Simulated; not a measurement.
**TaSi5B2: competing structures**

Method: DFT PBE, scalar-relativistic, plane waves, PAW. Settings: cutoff 420 eV, Γ-centred meshes spaced at most about 0.3 Å⁻¹, and about 0.25 Å⁻¹ or finer for metals (2π included), Gaussian smearing. No spin polarisation.

Energies over the elements count from the elements' standard structures at the same level, with no fitted energy shifts.

These are static total energies at zero pressure. The comparison covers the computed candidates alone. These runs have no spin–orbit coupling, which can matter for Ta.

Invented guesses were relaxed alike, and ends that match in structure were merged. ΔE counts from the first row. Coordination counts Si or Ta atoms around B (for each partner element, those within 1.25 times its shortest distance or 1.15 times the sum of covalent radii, where it is the nearest in units of that sum or under 1.3; a plus sign parts groups by distance over the sum of covalent radii; a slash parts the counts of unlike sites). The ends were matched against large subsets of the Crystallography Open Database and the Materials Project, so a missing match doesn't prove that a structure is unreported.

```csv
#,reached from,type and space group,atoms,Å³/atom,coordination,ΔE (meV/atom),gap on mesh (eV),in databases
1,"a relaxed cell, shaken at random and relaxed again",R3m (No. 160),8,13.4,B 3/4,0,0.00,no match
2,random cell,P-3m1 (No. 164),8,13.5,B 3+3,53,0.00,no match
3,a cell proposed by chemical analogy,P3m1 (No. 156),8,13.2,B 3,98,0.00,no match
4,Na5LiN2 type (C2),C2 (No. 5),8,13.8,B 2+3,239,0.00,no match
```

The lowest: Space group R3m (No. 160), trigonal, a = 3.143 Å, c = 37.500 Å. Ta is surrounded by 6 B at 2.35–2.45 Å and 3 Si at 2.73 Å; Si on its first site is surrounded by 1 B at 2.03 Å and 3 Si at 2.42 Å; Si on its second site has 6 Si at 2.42–2.47 Å; around Si on its third site lie 6 Si at 2.50–2.55 Å; around B on its first site lie 3 B at 1.82 Å, 1 Si at 2.03 Å and 3 Ta at 2.45 Å; 3 more sites not described. Its energy over the elements is +0.15 eV/atom. It can't be a ground state, since the elements alone are lower. An observed structure of this formula, if there is one, may be missing.

Space group R3m:H (No. 160). a = 3.143 Å, b = 3.143 Å, c = 37.500 Å, α = 90.00°, β = 90.00°, γ = 120.00°
```tsv
atom	site	symmetry	x	y	z
Ta	3a	3m	0.0000	0.0000	0.2470
Si	3a	3m	0.6667	0.3333	0.0118
Si	3a	3m	0.0000	0.0000	0.0545
Si	3a	3m	0.6667	0.3333	0.1450
Si	3a	3m	0.3333	0.6667	0.1928
Si	3a	3m	0.3333	0.6667	0.0990
B	3a	3m	0.3333	0.6667	0.2910
B	3a	3m	0.6667	0.3333	0.2870
```

The second: Space group P-3m1 (No. 164), trigonal, a = 3.218 Å, c = 12.033 Å. Ta is surrounded by 6 B at 2.39 Å and 2 Si at 2.55 Å; Si on a site of symmetry 3m is surrounded by 6 Si at 2.48–2.60 Å; around Si on a second site of symmetry 3m lie 3 B at 2.13 Å, 1 Ta at 2.55 Å and 3 Si at 2.60 Å; B has 3 Si at 2.13 Å and 3 Ta at 2.39 Å; 1 more site not described. Counting Si or Ta atoms around B, the first has B 3/4 and the second has B 3+3. The first holds Si–Si nets (shortest 2.42 Å) and B–B nets (shortest 1.82 Å); the second holds Si–Si nets (shortest 2.48 Å). Cells relaxed within their symmetry can be saddle points. Some types were kept out of the candidates beforehand, so the set may lack a known form.
